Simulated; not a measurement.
# BaZrF6: a short molecular-dynamics run

What does BaZrF6 do over 20 steps of 0.5 fs under a Nosé-Hoover thermostat at 2000 K? The cell is a randomly packed cell of 16 atoms, taken as it stands, without a relaxation.

All numbers below are computed with an electronic-structure code (DFT PBE, plane waves, PAW, scalar-relativistic, no spin polarisation).

The cell holds 16 atoms (Ba2F12Zr2): a = 5.665 Å, b = 7.394 Å, c = 6.389 Å, α = 92.12°, β = 97.06°, γ = 93.44°.

Structure file:

```
CELL_PARAMETERS angstrom
5.46229 0.31146 -1.46845
-1.00487 7.31007 -0.47562
0.86872 0.29187 6.32299
ATOMIC_POSITIONS crystal
Ba 0.71803 0.36613 0.54299
Ba 0.08663 0.99135 0.30040
Zr 0.50315 0.57287 0.00906
Zr 0.62641 0.87884 0.64359
F 0.26306 0.23613 0.65598
F 0.58524 0.04098 0.27209
F 0.36702 0.98498 0.95881
F 0.18356 0.31431 0.07458
F 0.67505 0.04451 0.01172
F 0.47470 0.22097 0.03757
F 0.04004 0.52374 0.91414
F 0.11540 0.77110 0.68926
F 0.35955 0.67683 0.35764
F 0.88563 0.22725 0.97538
F 0.13429 0.01911 0.75367
F 0.07363 0.62429 0.43415
```

The structure above is the start of the run; the results belong to its end.

| quantity | value |
| --- | --- |
| length | 20 steps of 0.5 fs |
| temperature, first and last step | 2000 and 5383 K |
| temperature, second half | mean 3966 K, from 2693 to 5383 K |
| potential energy, second half | -239 meV/atom from the start |
| largest change of the conserved energy | 0.18 meV/atom |
| mean square displacement, second half | F 0.017, Ba 0.004, Zr 0.002 Å² |

In words: Against a set 2000 K the second half averages 3966 K, going from 2693 to 5383 K over that half; the potential energy of that half lies 239 meV/atom under the start, so the atoms have moved to lower-lying arrangements, and the energy set free heats the cell. The conserved energy strays from its start by at most 0.18 meV/atom, under 0.1 % of the mean kinetic energy, so a step of 0.5 fs is short enough over this time. Over the second half F atoms stand 0.1 Å (root mean square) from where they began, and the farthest move is 0.3 Å. Averages from a run of 10 fs with 16 atoms are rough.

Which input would start the first run of this session?

One input that does so (others would too):

File input.yaml:

```yaml
crystal:
  lattice:
    - [5.462286, 0.311461, -1.468445]
    - [-1.004872, 7.310072, -0.475616]
    - [0.868715, 0.291869, 6.322994]
  atoms:
    - { symbol: Ba, position: [0.718029, 0.36613, 0.542989] }
    - { symbol: Ba, position: [0.086634, 0.991345, 0.300397] }
    - { symbol: Zr, position: [0.503151, 0.572867, 0.009056] }
    - { symbol: Zr, position: [0.62641, 0.878838, 0.643591] }
    - { symbol: F, position: [0.263058, 0.236131, 0.655982] }
    - { symbol: F, position: [0.585237, 0.040983, 0.272089] }
    - { symbol: F, position: [0.367017, 0.984979, 0.958808] }
    - { symbol: F, position: [0.183559, 0.314306, 0.07458] }
    - { symbol: F, position: [0.675047, 0.044505, 0.011722] }
    - { symbol: F, position: [0.474701, 0.220966, 0.037573] }
    - { symbol: F, position: [0.040044, 0.523741, 0.914142] }
    - { symbol: F, position: [0.115404, 0.771104, 0.689257] }
    - { symbol: F, position: [0.359547, 0.676826, 0.357644] }
    - { symbol: F, position: [0.885634, 0.227253, 0.975381] }
    - { symbol: F, position: [0.134288, 0.019113, 0.753674] }
    - { symbol: F, position: [0.07363, 0.624287, 0.434151] }
kpoints:
  mp_grid: { grid: [3, 2, 3] }
magnetization:
  spin_polarized: false
scf:
  occupations: { method: gaussian, width: 0.1 }
hamiltonian:
  pseudopotentials: { kind: paw }
  xc: pbe
basis:
  ecutwfc: 420
md:
  timestep: 0.5
  n_steps: 20
  ensemble: nvt_nose_hoover
  temperature: 2000.0
  initial_velocities: maxwell_boltzmann
  seed: 449897
```

Started as:

```console
$ dft run input.yaml --threads 2 --pin off --max-ram 2560MiB --backend cpu --events-out ev --progress --plain --runs-dir out
```

The run behind this (16 atoms in its input) needed 3.4 min of wall time on 2 threads of Intel Xeon Platinum 8375C (Ice Lake), with a peak memory of 0.87 GiB. The host was shared, and the program was a development build.
